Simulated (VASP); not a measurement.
Wanted: the native input for a VASP 6.6.1 run.

| Property | Result |
| --- | --- |
| Task | single point |
| Functional | PBEsol |
| Potentials or basis | VASP PAW PBE potentials, release 64 (B, N, H) |
| Cutoff | 520 eV |
| k mesh | 2 × 2 × 1 |
| Occupations | fermi-dirac, width 0.05 eV |
| Spin | no spin polarisation |
| Dipole correction | no |
| Further INCAR settings | LREAL = Auto; ALGO = Fast; EDIFF = 1e-06; NBANDS = 55 |

The structure of B9HN10 lies in POSCAR:

```
B9HN10
1.0
    7.5300000000      0.0000000000      0.0000000000
   -3.7650000000      6.5211710000      0.0000000000
    0.0000000000      0.0000000000     13.0000000000
B N H
9 10 1
Direct
   -0.0125014473      0.0009200802      0.0755461538
   -0.0138073780      0.3270731591      0.0622461538
   -0.0201097160      0.6518921218      0.0788461538
    0.3259382410      0.0026068938      0.1064230769
    0.3138230918      0.3256010309      0.0675000000
    0.3300872276      0.6595901258      0.0800384615
    0.6588615969     -0.0051984529      0.0775538462
    0.6471749045      0.3203259047      0.0671461538
    0.6519985958      0.6638378291      0.0777923077
    0.2078440813      0.1078793977      0.0789769231
    0.2106450896      0.4417151459      0.0627538462
    0.2033830862      0.7640038883      0.0932538462
    0.5488372764      0.1099189087      0.0792000000
    0.5403534754      0.4418224886      0.0733846154
    0.5486210163      0.7761796156      0.0881538462
    0.8789763787      0.1048584679      0.0688461538
    0.8724150531      0.4365166931      0.0663846154
    0.8777205956      0.7722539403      0.0716076923
    0.2555525266      0.8762843360      0.2021538462
    0.3605604193      0.8410145969      0.2290076923
```

The cell was built by a generator and needn't be a form met in nature.

These files were run (other wordings do the same):

INCAR

```
SYSTEM = B9HN10
  PREC = Accurate
  ENCUT = 520
  EDIFF = 1E-6
  ISMEAR = -1
  SIGMA = 0.05
  LREAL = Auto
  LASPH = .TRUE.
  NELM = 100
  ALGO = Fast
  ISIF = 2
  LWAVE = .FALSE.
  LCHARG = .TRUE.
  GGA = PS
  LELF = .TRUE.
  LVHAR = .TRUE.
  NBANDS = 55
```

KPOINTS

```
Automatic mesh
0
G
  2 2 1
  0 0 0
```

Potentials or basis: VASP PAW PBE potentials, release 64 (B, N, H).

Command:

```console
$ cat potpaw_PBE.64/B/POTCAR potpaw_PBE.64/N/POTCAR potpaw_PBE.64/H/POTCAR > POTCAR
$ mpirun -np 1 vasp_std > vasp.out
```

It gave:

* Largest force: 3.417 eV/Å
* Band gap on the k mesh: 3.28 eV, direct

Caveat: the k mesh is coarse (spacing up to 0.48 Å⁻¹), so the values aren't converged; the PAW data sets were made with another functional, which shifts forces and pressure a little.

It took 4.9 min on 1 thread of Intel(R) Xeon(R) Platinum 8488C (Sapphire Rapids) (shared host), peak memory 0.71 GiB.
